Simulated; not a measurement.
**Trial structures of Ba3HfO: starts and ends**

All numbers below come from DFT PBE, scalar-relativistic, plane waves, PAW. Settings: cutoff 420 eV, Γ-centred meshes spaced at most about 0.3 Å⁻¹, and about 0.25 Å⁻¹ or finer for metals (2π included), Gaussian smearing. No spin polarisation in the final relaxations.

Each guess was relaxed in cell and atoms at zero pressure, within the symmetry of its start. These are static total energies at zero pressure. Coordination counts Ba or Hf atoms around O (for each partner element, those within 1.25 times its shortest distance or 1.15 times the sum of covalent radii, where it is the nearest in units of that sum or under 1.3; a plus sign parts groups by distance over the sum of covalent radii).

```
guess    made from  start group  V start (Å³/atom)  end group  V end (Å³/atom)  coordination at the end  gap on mesh (eV)  E over the lowest end (meV/atom)
    1  random cell       P4/mmm               30.6     P4/mmm             35.5                    O 2+4                 0                                 0
    2  random cell       P4/mmm               30.8     P4/mmm             45.3                      O 2                 0                               400
    3  BaRuO3 type        Pm-3m               24.2          ?                ?                        ?                 ?                                 ?
    4  random cell       P6/mmm               29.9     P6/mmm             44.1                      O 2                 0                               296
    5  random cell       P4/mmm               32.2     P4/mmm             47.5                      O 4                 0                              1119
```

Guess 3 as it starts:

```cif
data_structure
_symmetry_space_group_name_H-M 'Pm-3m'
_symmetry_Int_Tables_number 221
_cell_length_a 4.9449
_cell_length_b 4.9449
_cell_length_c 4.9449
_cell_angle_alpha 90.000
_cell_angle_beta 90.000
_cell_angle_gamma 90.000
_cell_volume 120.91
loop_
_atom_site_label
_atom_site_type_symbol
_atom_site_symmetry_multiplicity
_atom_site_Wyckoff_symbol
_atom_site_fract_x
_atom_site_fract_y
_atom_site_fract_z
_atom_site_occupancy
Ba1 Ba 3 c 0.50000 0.50000 0.00000 1
Hf1 Hf 1 a 0.00000 0.00000 0.00000 1
O1 O 1 b 0.50000 0.50000 0.50000 1
```

Problem. Fill in the missing row: what does this guess relax into, and where does it rank?

Solution. It ends in the antiperovskite type, space group Pm-3m (No. 221), with a = 5.482 Å, 33.0 Å³/atom and no gap. It lies 237 meV/atom over the lowest end, above guess 1 and below guess 4. Counting Ba or Hf atoms around O, this end has O 6 and the lowest (guess 1) has O 2+4.

```xyz
5
Lattice="5.4825 0.0000 0.0000 0.0000 5.4825 0.0000 0.0000 0.0000 5.4825" Properties=species:S:1:pos:R:3 pbc="T T T"
Ba    2.7412    2.7412    0.0000
Ba    2.7412    0.0000    2.7412
Ba    0.0000    2.7412    2.7412
Hf    0.0000    0.0000    0.0000
O     2.7412    2.7412    2.7412
```

Energies over the elements count from the elements' standard structures at the same level (O₂ as a molecule), with no fitted energy shifts.

Problem. Is the lowest end bound against the elements?

Solution. Yes: its formation energy is −0.70 eV/atom. Whether it is stable depends on the other phases of the system, which aren't compared here.

These runs have no spin–orbit coupling, which can matter for Hf. A magnetic state wasn't ruled out in cells without spin, among them Pm-3m, P6/mmm, P4/mmm at 45.3 Å³/atom, P4/mmm at 47.5 Å³/atom. Cells relaxed within their symmetry can be saddle points. A lower structure may well exist outside this small set. Some candidate types were left out of the draw beforehand, so a known form may be missing.

Timing: 5 of the runs behind this (PBE cell relaxation; inputs of 5 atoms) took 53 s to 2.5 min of wall time each (median 2 min), on one thread of Arm Neoverse V1. Launch command: `dft run input.yaml --threads 1 --pin off --max-ram 2560MiB --backend cpu --events-out ev --progress --plain --runs-dir out`. The hosts were shared with other jobs. The program was a development build.
